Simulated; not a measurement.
Theory: DFT PBE, scalar-relativistic, plane waves, PAW. Settings: cutoff 420 eV, Γ-centred meshes spaced at most about 0.3 Å⁻¹ (2π included), Gaussian smearing. No spin polarisation.

Formation energies are uncorrected and refer to the elements' standard structures at the same level.

These are static total energies at zero pressure. Kohn–Sham gaps at this level usually fall short of measured ones. The reference forms of S and Se are held partly by dispersion forces, which this level lacks.

The competitors are the elements and 6 reference phases of this chemical system (from databases or known types: Zn2SeS, ZnS, ZnS2, ZnS3, ZnSe, ZnSe2), relaxed at the same level; other known phases may be missing.

Q: Find a crystal containing Zn, Se and S that lies within 0.1 eV/atom of the hull of database phases or under it, with a gap near 1.3 eV.

A: Zn4Se3S, space group Pmm2 (No. 25), at -0.735 eV/atom against the elements, with a gap of 1.28 eV on its mesh. Around Zn on a site of symmetry m lie 1 S at 2.37 Å and 3 Se at 2.47–2.49 Å; Zn on a site of symmetry mm2 has 2 S at 2.39 Å and 2 Se at 2.48 Å; Se on a site of symmetry m is surrounded by 4 Zn at 2.47–2.48 Å; S has 4 Zn at 2.37–2.39 Å; 2 more sites not described.

```cif
data_structure
_symmetry_space_group_name_H-M 'P 1'
_symmetry_Int_Tables_number 1
_cell_length_a 4.0015
_cell_length_b 8.0089
_cell_length_c 5.6569
_cell_angle_alpha 90.000
_cell_angle_beta 90.000
_cell_angle_gamma 90.000
_cell_volume 181.29
loop_
_atom_site_label
_atom_site_type_symbol
_atom_site_fract_x
_atom_site_fract_y
_atom_site_fract_z
_atom_site_occupancy
Zn1 Zn 0.00000 0.74071 0.99347 1
Zn2 Zn 0.50000 0.50000 0.51769 1
Zn3 Zn 0.00000 0.25929 0.99347 1
Zn4 Zn 0.50000 0.00000 0.49475 1
Se1 Se 0.50000 0.74483 0.25012 1
Se2 Se 0.50000 0.25517 0.25012 1
Se3 Se 0.00000 0.00000 0.75089 1
S1 S 0.00000 0.50000 0.74947 1
```

The lowest competing mixture:

| phase | space group | source | share of atoms | ΔE_f (eV/atom) |
| --- | --- | --- | --- | --- |
| ZnS | F-43m (No. 216) | COD | 0.2500 | -0.822 |
| ZnSe | F-43m (No. 216) | Materials Project | 0.7500 | -0.713 |

The candidate lies level with it within the noise. The candidate matches no cell in the subsets of the Crystallography Open Database and the Materials Project at hand. Checks: phonons real on a 2×1×1 q mesh, imaginary between its points (to 10i cm⁻¹, which can come from the interpolation). The answer needn't be unique; the calculation gave this one.
